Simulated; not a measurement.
The calculation used an electronic-structure code, DFT PBE, scalar-relativistic, plane waves, PAW. All cells share a 420 eV cutoff and Γ-centred k meshes spaced at most about 0.3 Å⁻¹ (about 0.25 or finer for metals, 2π included). No spin polarisation.

These are static total energies at zero pressure.

Two relaxed structures of Be3GeF2:

1.

```
CELL_PARAMETERS angstrom
4.06609 0.00000 0.00000
-2.03305 3.52134 0.00000
0.00000 0.00000 4.90421
ATOMIC_POSITIONS crystal
Be 0.33333 0.66667 0.41033
Be 0.66667 0.33333 0.58967
Be 0.00000 0.00000 0.50000
Ge 0.00000 0.00000 0.00000
F 0.33333 0.66667 0.08973
F 0.66667 0.33333 0.91027
```

2.

```
CELL_PARAMETERS angstrom
3.60180 0.00000 0.00000
0.00000 3.60180 0.00000
0.00000 0.00000 5.12848
ATOMIC_POSITIONS crystal
Be 0.50000 0.50000 0.50000
Be 0.00000 0.00000 0.50000
Be 0.50000 0.50000 0.00000
Ge 0.00000 0.00000 0.00000
F 0.50000 0.00000 0.50000
F 0.00000 0.50000 0.50000
```

**Question.** Which would you expect to be lower, and how large is the difference?

**Answer.** Cell 1 is lower, by 252 meV/atom. Cell 1 has space group P-3m1 (No. 164), 11.7 Å³/atom and no gap on its mesh; cell 2 has space group P4/mmm (No. 123), 11.1 Å³/atom and no gap. The shortest distance is 1.57 Å (Be–F) in cell 1 and 1.80 Å (Be–F) in cell 2. The lower one is the more open, so pressure narrows the difference. In cell 1, Be on a site of symmetry 3m is surrounded by 1 F at 1.57 Å and 6 Be at 2.39–2.51 Å; Ge has 6 F at 2.39 Å and 2 Be at 2.45 Å; F is surrounded by 1 Be at 1.57 Å and 3 Ge at 2.39 Å; 1 more site not described. In cell 2, around Be on its first site lie 4 F at 1.80 Å and 6 Be at 2.55–2.56 Å; Ge is surrounded by 6 Be at 2.55–2.56 Å; F is surrounded by 4 Be at 1.80 Å; 2 more sites not described. Both come from invented guesses.

The zero gap of P-3m1, P4/mmm may come from the functional, which often closes small gaps. Cells relaxed within their symmetry can be saddle points.
